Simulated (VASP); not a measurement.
# BN: zone-centre modes, functional by functional

How much do the zone-centre frequencies of BN depend on the functional? The starting structure is a measured crystal structure from the Crystallography Open Database.

Calculated with VASP 6.6.1; Kohn-Sham DFT with plane waves and PAW; LDA, PBEsol, PBE, PBEsol + D3(BJ), r2SCAN and r2SCAN + rVV10.

**1. The starting structure**

The structure is hexagonal, space group P6_3/mmc (No. 194). The conventional cell has a = 2.504 Å, b = 2.504 Å, c = 6.661 Å, α = 90.00°, β = 90.00°, γ = 120.00°. Nearest to N lie 3 B at 1.45 Å. Nearest to B lie 3 N at 1.45 Å. Farther neighbours and most contacts between anions are not listed.

As a file:

```xyz
4
Lattice="2.5040 0.0000 0.0000 -1.2520 2.1685 0.0000 0.0000 0.0000 6.6612" Properties=species:S:1:pos:R:3 pbc="T T T"
N     1.2520    0.7228    1.6653
N     0.0000    1.4457    4.9959
B     1.2520    0.7228    4.9959
B     0.0000    1.4457    1.6653
```

**2. Modes with LDA**

LDA, the lowest rung, knows the local density alone. The cell comes from a relaxation at this level, not shown (34.71 Å³).

Input file INCAR:

```
SYSTEM = BN
PREC = Accurate
ENCUT = 520
EDIFF = 1E-08
NELM = 100
ISMEAR = 0
SIGMA = 0.03
LREAL = .FALSE.
ALGO = Normal
GGA = CA
NBANDS = 14
LORBIT = 11
LWAVE = .FALSE.
LCHARG = .FALSE.
KPAR = 8
IBRION = 8
LEPSILON = .TRUE.
LPEAD = .TRUE.
ISIF = 2
```

Input file POSCAR:

```
BN
1.0
    2.4906736249      0.0000000000      0.0000000000
   -1.2453368124      2.1569866317      0.0000000000
    0.0000000000      0.0000000000      6.4610626087
N B
2 2
Direct
    0.6666666667      0.3333333333      0.2500000000
    0.3333333333      0.6666666667      0.7500000000
    0.6666666667      0.3333333333      0.7500000000
    0.3333333333      0.6666666667      0.2500000000
```

Input file KPOINTS:

```
Automatic mesh
0
Gamma
14 14 6
0 0 0
```

Potentials, in the order of the species: N and B (LDA family, release 64).

Run with:

```bash
mpirun -np 8 vasp_std
```

Log:

```text
[banner, memory and clock lines left out]
running    8 mpi-ranks, on    1 nodes
 distrk:  each k-point on    1 cores,    8 groups
 distr:  one band on    1 cores,    1 groups

 POSCAR found type information on POSCAR N B
 POSCAR found :  2 types and       4 ions
|                                                                             |
|           W    W    AA    RRRRR   N    N  II  N    N   GGGG   !!!           |
|           W    W   A  A   R    R  NN   N  II  NN   N  G    G  !!!           |
|           W    W  A    A  R    R  N N  N  II  N N  N  G       !!!           |
|           W WW W  AAAAAA  RRRRR   N  N N  II  N  N N  G  GGG   !            |
|           WW  WW  A    A  R   R   N   NN  II  N   NN  G    G                |
|           W    W  A    A  R    R  N    N  II  N    N   GGGG   !!!           |
|                                                                             |
|     For optimal performance we recommend to set                             |
|       NCORE = 2 up to number-of-cores-per-socket                            |
|     NCORE specifies how many cores store one orbital (NPAR=cpu/NCORE).      |
|     This setting can greatly improve the performance of VASP for DFT.       |
|     The default, NCORE=1 might be grossly inefficient on modern             |
|     multi-core architectures or massively parallel machines. Do your        |
|     Unfortunately you need to use the default for GW and RPA                |
|     calculations (for HF NCORE is supported but not extensively tested      |
|     yet).                                                                   |
|                                                                             |

 LDA part: xc-table for (Slater(with rela. corr.)+CA(PZ))
 , standard interpolation
 POSCAR, INCAR and KPOINTS ok, starting setup
 FFT: planning ... GRIDC
 FFT: planning ... GRID_SOFT
 FFT: planning ... GRID
 WAVECAR not read
 entering main loop
       N       E                     dE             d eps       ncg     rms          rms(c)
DAV:   1     0.479105585323E+02    0.47911E+02   -0.81674E+03  2696   0.106E+03
DAV:   2    -0.393692488268E+02   -0.87280E+02   -0.79121E+02  3794   0.229E+02
DAV:   3    -0.426014607808E+02   -0.32322E+01   -0.32128E+01  3558   0.438E+01
DAV:   4    -0.426230191551E+02   -0.21558E-01   -0.21553E-01  3144   0.404E+00
DAV:   5    -0.426232542359E+02   -0.23508E-03   -0.23506E-03  3534   0.404E-01    0.111E+01
DAV:   6    -0.390678448006E+02    0.35554E+01   -0.70234E+00  3090   0.207E+01    0.488E+00
DAV:   7    -0.387012738388E+02    0.36657E+00   -0.46688E-01  3426   0.525E+00    0.298E+00
DAV:   8    -0.385851557155E+02    0.11612E+00   -0.30456E-01  3204   0.389E+00    0.428E-01
DAV:   9    -0.385806782240E+02    0.44775E-02   -0.15132E-02  3114   0.980E-01    0.182E-01
DAV:  10    -0.385806440452E+02    0.34179E-04   -0.58305E-04  3264   0.208E-01    0.243E-02
DAV:  11    -0.385806574426E+02   -0.13397E-04   -0.24133E-05  3204   0.435E-02    0.172E-02
DAV:  12    -0.385806569867E+02    0.45596E-06   -0.59935E-06  3120   0.188E-02    0.122E-03
DAV:  13    -0.385806569642E+02    0.22452E-07   -0.32616E-07  3366   0.406E-03    0.337E-04
DAV:  14    -0.385806569688E+02   -0.45816E-08   -0.34478E-09  2310   0.506E-04
   1 F= -.38580657E+02 E0= -.38580657E+02  d E =-.665013E-15
 Linear response reoptimize wavefunctions to high precision
DAV:   1    -0.385806569687E+02    0.62528E-10   -0.18431E-10  2220   0.121E-04
 Linear response to external field (no local field effect), progress :
  Direction:   1
       N       E                     dE             d eps       ncg     rms          rms(c)
RMM:   1    -0.425736235988E+00   -0.42574E+00   -0.19465E+00  2283   0.299E+00
RMM:   2    -0.435748427361E+00   -0.10012E-01   -0.31303E-03  2257   0.275E-01
RMM:   3    -0.435776079089E+00   -0.27652E-04   -0.35851E-05  2304   0.242E-02
RMM:   4    -0.435776484193E+00   -0.40510E-06   -0.47246E-07  2286   0.276E-03
RMM:   5    -0.435776489793E+00   -0.55999E-08   -0.62567E-08  1589   0.389E-04
 change of polarisation eV/A/(eV/A) component  1 :     0.872     0.231    -0.031
 dielectric tensor                  component  1 :     5.544     1.204    -0.164
 Linear response to external field (no local field effect), progress :
  Direction:   2
       N       E                     dE             d eps       ncg     rms          rms(c)
RMM:   1    -0.337259821251E+00   -0.33726E+00   -0.13539E+00  2282   0.286E+00
RMM:   2    -0.345396440511E+00   -0.81366E-02   -0.22385E-03  2234   0.250E-01
RMM:   3    -0.345419317003E+00   -0.22876E-04   -0.29248E-05  2304   0.221E-02
RMM:   4    -0.345419671592E+00   -0.35459E-06   -0.36524E-07  2286   0.254E-03
RMM:   5    -0.345419675949E+00   -0.43573E-08   -0.25343E-08  1513   0.360E-04
 change of polarisation eV/A/(eV/A) component  2 :     0.231     0.691    -0.043
 dielectric tensor                  component  2 :     1.204     4.601    -0.225
 Linear response to external field (no local field effect), progress :
  Direction:   3
       N       E                     dE             d eps       ncg     rms          rms(c)
RMM:   1    -0.211990011913E+00   -0.21199E+00   -0.56016E-01  2121   0.237E+00
RMM:   2    -0.215437830158E+00   -0.34478E-02   -0.28284E-03  2304   0.333E-01
RMM:   3    -0.215461934688E+00   -0.24105E-04   -0.25566E-05  2287   0.230E-02
[...]
RMM:   3    -0.190862545480E+00    0.24575E-01   -0.21108E-02  5267   0.831E-01    0.338E-01
RMM:   4    -0.191299290849E+00   -0.43675E-03   -0.16297E-02  5802   0.729E-01    0.946E-02
RMM:   5    -0.194150064759E+00   -0.28508E-02   -0.18541E-04  4368   0.104E-01    0.110E-02
RMM:   6    -0.194293026210E+00   -0.14296E-03   -0.51104E-06  4787   0.127E-02    0.392E-03
RMM:   7    -0.194404971686E+00   -0.11195E-03   -0.46557E-07  4862   0.406E-03    0.571E-04
RMM:   8    -0.194405192632E+00   -0.22095E-06   -0.23670E-08  4984   0.742E-04    0.205E-04
RMM:   9    -0.194406840976E+00   -0.16483E-05   -0.33119E-09  4783   0.357E-04    0.235E-05
RMM:  10    -0.194406238894E+00    0.60208E-06    0.22292E-09  3232   0.539E-05    0.933E-06
 change of polarisation eV/A/(eV/A) component  3 :    -0.031    -0.043     0.362
 dielectric tensor                  component  3 :    -0.162    -0.223     2.886
 Linear response DOF=           4
 Linear response progress:
  Degree of freedom:   1/  4
       N       E                     dE             d eps       ncg     rms          rms(c)
RMM:   1    -0.237955504910E+00   -0.23796E+00    0.13980E-01 21347   0.341E+00
RMM:   2    -0.229784141836E+00    0.81714E-02   -0.42226E-03 18384   0.490E-01    0.283E-01
RMM:   3    -0.230535943438E+00   -0.75180E-03   -0.11620E-03 17343   0.226E-01    0.151E-01
RMM:   4    -0.232877321456E+00   -0.23414E-02   -0.10146E-03 16266   0.217E-01    0.252E-02
RMM:   5    -0.232895784523E+00   -0.18463E-04   -0.31656E-05 20034   0.363E-02    0.155E-03
RMM:   6    -0.232899918813E+00   -0.41343E-05   -0.71129E-07 20347   0.297E-03    0.891E-04
RMM:   7    -0.232894960622E+00    0.49582E-05    0.81223E-07 20099   0.716E-04    0.122E-04
RMM:   8    -0.232897315995E+00   -0.23554E-05   -0.27824E-06 19244   0.250E-04    0.221E-05
RMM:   9    -0.232897363163E+00   -0.47168E-07   -0.64855E-07 20918   0.836E-05    0.380E-06
RMM:  10    -0.232897238831E+00    0.12433E-06   -0.55682E-07 20149   0.425E-05    0.104E-06
RMM:  11    -0.232897283495E+00   -0.44665E-07   -0.12714E-07 17604   0.356E-05    0.275E-07
RMM:  12    -0.232897170407E+00    0.11309E-06   -0.27432E-07 13647   0.343E-05    0.830E-08
 first order change of Fermi-energy   0.16615E-04
 force on displaced ion       1 direction 1 : -42.698   0.006   0.000
 Born effective charge ion    1 direction 1 :  -2.705  -0.002   0.000
 Linear response progress:
  Degree of freedom:   2/  4
       N       E                     dE             d eps       ncg     rms          rms(c)
RMM:   1    -0.263402945910E+00   -0.26340E+00    0.15349E-01  6500   0.302E+00
RMM:   2    -0.263743509064E+00   -0.34056E-03   -0.12921E-03  5593   0.256E-01    0.196E-01
RMM:   3    -0.263902861299E+00   -0.15935E-03   -0.15872E-03  5332   0.229E-01    0.868E-02
RMM:   4    -0.264912324658E+00   -0.10095E-02   -0.69376E-04  5508   0.152E-01    0.145E-02
RMM:   5    -0.264936128071E+00   -0.23803E-04   -0.10997E-05  6061   0.245E-02    0.311E-03
RMM:   6    -0.264968303698E+00   -0.32176E-04   -0.14956E-06  6199   0.521E-03    0.107E-03
RMM:   7    -0.264950943637E+00    0.17360E-04   -0.61539E-09  5709   0.206E-03    0.132E-04
RMM:   8    -0.264950766096E+00    0.17754E-06   -0.94581E-09  6531   0.325E-04    0.193E-05
RMM:   9    -0.264951126364E+00   -0.36027E-06    0.92553E-09  6023   0.610E-05    0.967E-06
RMM:  10    -0.264951183560E+00   -0.57196E-07   -0.15953E-09  6618   0.399E-05    0.858E-07
RMM:  11    -0.264951131141E+00    0.52419E-07    0.58315E-09  4965   0.300E-05    0.414E-07
RMM:  12    -0.264951131806E+00   -0.66519E-09   -0.21089E-09  4515   0.294E-05    0.679E-08
 first order change of Fermi-energy   0.25703E-03
 force on displaced ion       1 direction 3 :  -0.000   0.000 -13.960
 Born effective charge ion    1 direction 3 :   0.000  -0.000  -0.821
 Linear response progress:
  Degree of freedom:   3/  4
       N       E                     dE             d eps       ncg     rms          rms(c)
RMM:   1    -0.557958777622E-01   -0.55796E-01   -0.65689E-02 26064   0.159E+00
RMM:   2    -0.422978667175E-01    0.13498E-01   -0.33165E-03 18280   0.332E-01    0.220E-01
RMM:   3    -0.419876888846E-01    0.31018E-03   -0.19542E-03 18297   0.141E-01    0.120E-01
RMM:   4    -0.422687861978E-01   -0.28110E-03   -0.16119E-03 17750   0.145E-01    0.136E-02
RMM:   5    -0.421483595182E-01    0.12043E-03    0.98362E-06 19404   0.176E-02    0.143E-03
RMM:   6    -0.421509989425E-01   -0.26394E-05   -0.65923E-06 19735   0.158E-03    0.713E-04
RMM:   7    -0.421456335120E-01    0.53654E-05   -0.22868E-06 19103   0.948E-04    0.850E-05
RMM:   8    -0.421462532764E-01   -0.61976E-06   -0.53977E-07 20226   0.180E-04    0.358E-05
RMM:   9    -0.421461216494E-01    0.13163E-06    0.35754E-07 20356   0.488E-05    0.655E-06
RMM:  10    -0.421461698602E-01   -0.48211E-07    0.66370E-07 20380   0.257E-05    0.118E-06
RMM:  11    -0.421461835912E-01   -0.13731E-07    0.65261E-07 17244   0.166E-05    0.192E-07
RMM:  12    -0.421461095266E-01    0.74065E-07    0.59780E-07 12332   0.150E-05    0.952E-08
 first order change of Fermi-energy  -0.21872E-04
 force on displaced ion       3 direction 1 : -42.630   0.000   0.000
 Born effective charge ion    3 direction 1 :   2.706   0.000   0.000
 Linear response progress:
  Degree of freedom:   4/  4
       N       E                     dE             d eps       ncg     rms          rms(c)
RMM:   1    -0.473473873768E-01   -0.47347E-01    0.43375E-02  7397   0.129E+00
RMM:   2    -0.476126473419E-01   -0.26526E-03   -0.55088E-04  5676   0.165E-01    0.146E-01
RMM:   3    -0.473533380870E-01    0.25931E-03    0.68018E-05  5576   0.496E-02    0.865E-02
RMM:   4    -0.472791581797E-01    0.74180E-04    0.15532E-04  5718   0.518E-02    0.761E-03
RMM:   5    -0.472354725743E-01    0.43686E-04    0.49936E-05  5996   0.129E-02    0.164E-03
RMM:   6    -0.472312590692E-01    0.42135E-05    0.21074E-06  6292   0.214E-03    0.578E-04
RMM:   7    -0.472295604275E-01    0.16986E-05   -0.97115E-07  6379   0.558E-04    0.162E-04
RMM:   8    -0.472294124475E-01    0.14798E-06    0.87319E-07  6390   0.199E-04    0.340E-05
RMM:   9    -0.472296234738E-01   -0.21103E-06   -0.32197E-08  6443   0.530E-05    0.953E-06
RMM:  10    -0.472296300961E-01   -0.66223E-08    0.25466E-08  6612   0.253E-05    0.197E-06
 first order change of Fermi-energy  -0.36199E-03
 force on displaced ion       3 direction 3 :   0.000  -0.000 -13.743
 Born effective charge ion    3 direction 3 :   0.000   0.000   0.821
 Born effective charges drift removed
 Linear response finished
```

Run time: 90 s. Hardware: 8 MPI ranks of AMD EPYC 9R45, shared host; peak memory 4.7 GiB.

The logs omit lines about the potential files and the build; timing stands in the text.

(Continued in part 2 of 3.)

[Lines on the potential files, build, host, timing and source positions are cut from VASP's logs without a mark.]

[Logs are printed without paths, hosts, clocks, repeated set-up lines and the standing remarks that a program may print on its own settings, such as how far it seeks lower states.]

[Hosts, paths, dates, database ids (printed as entryN), source tags and the programs' standing remarks are cut or masked in the printed files.]
